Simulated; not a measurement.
Stability checks on a candidate for MgI₂

It was reached by relaxing an invented guess, and it needn't be the stable form of this composition.

Computed with DFT PBE, scalar-relativistic, plane waves, PAW. Cutoff 420 eV, Γ-centred 6×6×1 mesh (3-atom cell), Gaussian smearing of 0.02 eV, no spin polarisation.

This is a two-dimensional sheet: the third axis spans vacuum and isn't periodic.

```
Mg I
1.0
     4.40182    0.00000    0.00000
     0.00000    4.40182    0.00000
     0.00000    0.00000   29.93452
Mg I
1 2
Direct
  0.50000 0.50000 0.30066
  0.00000 0.50000 0.35681
  0.50000 0.00000 0.24450
```

Formation energies are uncorrected and refer to the elements' standard structures at the same level.

**Question.** These tests were run: energy against the elements; random kick, then relaxation without symmetry; phonons on a 3×3×1 q mesh. What do they show?

**Answer.**

```csv
test,result
energy against the elements,−1.025 eV/atom
"random kick, then relaxation without symmetry",returns
phonons on a 3×3×1 q mesh,"no imaginary mode on the mesh, but the interpolation dips to 8i cm⁻¹ between its points"
```

It fails none of these tests. Other phases of the system weren't compared here, so this isn't yet thermodynamic stability.

Spin–orbit coupling, which can matter for I, is left out. The reference form of I is held partly by dispersion forces, which this level lacks. The kick test ran on a coarse mesh. The run for the phonons used a 6×6×1 k mesh.

Wall times, where recorded: PBE single point (3 atoms), 6.1 s; PBE cell relaxation (3 atoms), 32 s; PBE phonon run, 20 min. They ran on one thread of Arm Neoverse V2. Launch command: `dft run input.yaml --threads 1 --pin off --max-ram 3072MiB --backend cpu --events-out ev --progress --plain --runs-dir out`. The times give a sense of scale, and aren't a controlled comparison. The hosts were shared, and the program was a development build.
